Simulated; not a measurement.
Method: PBE, scalar-relativistic; no spin polarisation; PAW, 420 eV, 8×8×8 k-mesh, Gaussian smearing of 0.05 eV. The datasets are the program's generated set soft_2.

The calculation on SrX, where X is one element, gave:

| Item | Value |
| --- | --- |
| Space group | Pm-3m (No. 221) |
| Conventional cell | a = 4.111 Å, b = 4.111 Å, c = 4.111 Å, α = 90.00°, β = 90.00°, γ = 90.00° |
| Volume | 34.74 Å³/atom |
| Band gap | zero (metallic) |
| Density of states at the Fermi level | 0.59 states/(eV·atom) |
| Bader charges | Sr 1.21; X -1.21 e |
| Formation energy from the elements (0 K, uncorrected) | -0.43 eV/atom |
| Bulk modulus (Birch–Murnaghan) | 27 GPa |
| Pressure derivative B0′ | 4.6 |

Sites: Sr on 1a, X on 1b.

Q: Which element is X?
A. Tl
B. Hg
C. Pb
D. Au

A: A. X is Tl, so the compound is SrTl.

The start was a prototype's sites filled with these elements; the Crystallography Open Database holds the compound in this structure.

For elements this heavy, spin–orbit coupling would shift levels and gaps; it isn't included here. The relaxed cell is 6 % larger in volume than the cell of this structure in the Crystallography Open Database (32.92 Å³/atom, 1966).

Cost: 8 of the runs behind this (PBE single point; inputs of 2 atoms) took 1.4 to 10 s of wall time each (median 1.4 s), on 2 threads of Arm Neoverse V1. Launch command: `dft run input.yaml --threads 2 --pin off --max-ram 2662MiB --backend cpu --events-out ev --progress --plain --runs-dir out`. The hosts were shared with other jobs. The program was a development build.
